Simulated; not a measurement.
A simulated pattern of a form of AlCu6. Kinematic powder pattern with Cu Kα radiation (1.5418 Å), neutral-atom form factors and the Lorentz–polarisation factor, no thermal motion; peaks from 8° to 90° over 1 % of the strongest.

```
2θ (°)  d (Å)  I (%)
 14.95  5.928    2.7
 25.86  3.445    4.4
 26.04  3.422    2.8
 37.03  2.428    1.4
 40.25  2.240     25
 42.72  2.116     27
 45.82  1.980    100
 60.14  1.538     14
 73.16  1.294     15
 80.44  1.194     17
 86.97  1.120    2.3
 88.61  1.104     17
```

The cell is a computed one, relaxed with DFT PBE, scalar-relativistic, plane waves, PAW, from a structure search; it needn't be the ground state.

**Question.** Which cell and structure give it?

**Answer.** Space group P6_3/m (No. 176), hexagonal, a = 6.845 Å, c = 4.233 Å. Al is surrounded by 12 Cu at 2.59–2.60 Å; Cu on its first site is surrounded by 9 Cu at 2.57–2.60 Å and 3 Al at 2.59 Å; around Cu on its second site lie 11 Cu at 2.57–2.60 Å and 1 Al at 2.60 Å.

```cif
data_structure
_symmetry_space_group_name_H-M 'P6_3/m'
_symmetry_Int_Tables_number 176
_cell_length_a 6.8449
_cell_length_b 6.8449
_cell_length_c 4.2328
_cell_angle_alpha 90.000
_cell_angle_beta 90.000
_cell_angle_gamma 120.000
_cell_volume 171.75
loop_
_atom_site_label
_atom_site_type_symbol
_atom_site_symmetry_multiplicity
_atom_site_Wyckoff_symbol
_atom_site_fract_x
_atom_site_fract_y
_atom_site_fract_z
_atom_site_occupancy
Al1 Al 2 c 0.66667 0.33333 0.75000 1
Cu1 Cu 6 h 0.37949 0.47467 0.75000 1
Cu2 Cu 6 h 0.95361 0.19031 0.75000 1
```

This is the computed cell; others can give like lines.

Time and hardware: one of the runs behind this, the PBE cell relaxation (14 atoms in its input), took 2.2 min of wall time on one thread of Intel Xeon 6975P-C (Granite Rapids), with a peak memory of 0.96 GiB. The command was `dft run input.yaml --threads 1 --pin off --max-ram 2560MiB --backend cpu --events-out ev --progress --plain --runs-dir out`. The host was shared with other jobs. The program was a development build.
